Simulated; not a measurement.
## Run, Yb₃Tl

The input, for the program (plane waves, PAW):

```yaml
crystal:
  lattice:
    - [4.563928, -0.029144, -0.104773]
    - [-0.029144, 4.756493, -0.01524]
    - [-0.104773, -0.01524, 4.571873]
  symmetry: { detect: false, time_reversal: true }
  atoms:
    - { symbol: Yb, position: [0.021116, 0.461662, 0.483082], spin: 1.0 }
    - { symbol: Yb, position: [0.535673, 0.015581, 0.477881], spin: 1.0 }
    - { symbol: Yb, position: [0.474085, 0.493103, 0.942328], spin: 1.0 }
    - { symbol: Tl, position: [0.929195, 0.02146, 0.031516] }
kpoints:
  mp_grid: { grid: [4, 4, 4], shift: [0.5, 0.5, 0.0] }
magnetization:
  spin_polarized: true
scf:
  occupations: { method: fermi_dirac }
  lower_state_search: "off"
  max_iter: 200
hamiltonian:
  pseudopotentials: { kind: paw }
  xc: pbe
basis:
  ecutwfc: 420
  fft_grid_basis: typed
output:
  forces: true
  stress: true
  eigenvalues: true
  bader: true
  populations: true
  elf: true
  write_potential: true
  volumetric_format: npy
  dos:
    e_range: [-12, 8]
    de: 0.05
    projected: { site_lists: { Tl: [Tl], Yb: [Yb] } }
checkpoint:
  read: saved_state
```

The saved state is an earlier solution for the same cell, perhaps on another mesh. The state carries no moments; the state need not be the lowest.

Parts of the output:

```
Magnetization: 0.0000 μB (42.5000 up, 42.5000 down)
Absolute magnetization: 0.0000 μB (∫|ρ↑−ρ↓|, with the PAW one-centre terms)
Spin contamination: 0.0000 ħ² per cell (⟨S²⟩ above its minimum at these occupations)
Per-site moments (μB) at R_I (Å): [(3.471e-6, 1.1884), (4.529e-6, 1.1469), (3.844e-6, 1.1884), (1.162e-7, 1.1469)]
Free energy (F): -52828.6752 eV
Harris-Foulkes:  -52828.6752 eV  (|F-HF|=1.06e-8)
Internal energy: -52828.4005 eV  (E = F + TS)
E sigma→0 (E₀):  -52828.5379 eV
Entropy (-TS):   -0.2746 eV (-68.654 meV/atom)
Fermi energy:    15.0442 eV
--- Per-component energies (eV) ---
  E_band       = 377.9518
  E_kinetic    = 1427.2278
  E_local      = -18020.2670  (includes V_loc(G=0)·N_el)
  E_nonlocal   = 1938.1953
  E_hartree    = 7852.1372
  E_xc         = -732.3035
  E_vxc        = -768.2696  (∫ρ·V_xc dr)
  E_paw        = -32213.1673  (= ΣΔE_a)
  E_vpaw       = 96.7859  (= ΣTr[D̂ρ^β])
  E_aug_tail   = 0.0000  (compensation charges beyond the density's cutoff)
  E_ewald      = -13080.2231
  E_smearing   = -0.2746  (= −TS)
--- Forces (eV/Å), atoms counted from 1 ---
  atom   1  Yb    -0.7033     1.2619    -0.1903
  atom   2  Yb    -1.3281    -1.0809     0.3563
  atom   3  Yb     0.1785     0.6977     1.3125
  atom   4  Tl     1.8529    -0.8786    -1.4785
--- Stress (GPa, compression-positive) ---
       12.7018       0.9033       0.0538
        0.9033       8.9874       1.7637
        0.0538       1.7637      14.2744
  P = ⅓ Tr σ = 11.9879 GPa (119.879 kbar)
--- Löwdin populations: 4 sites ---
  site symbol       q [e]    m [muB]
     0     Yb     24.0084     0.0000
     1     Yb     24.0407     0.0000
     2     Yb     23.9600     0.0000
     3     Tl     12.9309     0.0000
  spilling = 0.0007 (of n_electrons = 85.0000)
--- Bader charges: 4 sites ---
  site symbol  charge [e]  shift [e]    m [muB]
     0     Yb      0.5623     0.0000     0.0000
     1     Yb      0.6846     0.0000     0.0000
     2     Yb      0.5758     0.0000     0.0000
     3     Tl     -1.8227     0.0000     0.0000
```

Origin: a cell with some sites substituted, so it need not be a known compound. Caveats: the k mesh is coarse if the cell is a metal; atoms or cell far from equilibrium; f levels without a U or exact exchange are poorly placed.

Timing: the run behind this (4 atoms in its input) took 2.2 min of wall time on one thread (processor not recorded). The program was a development build.
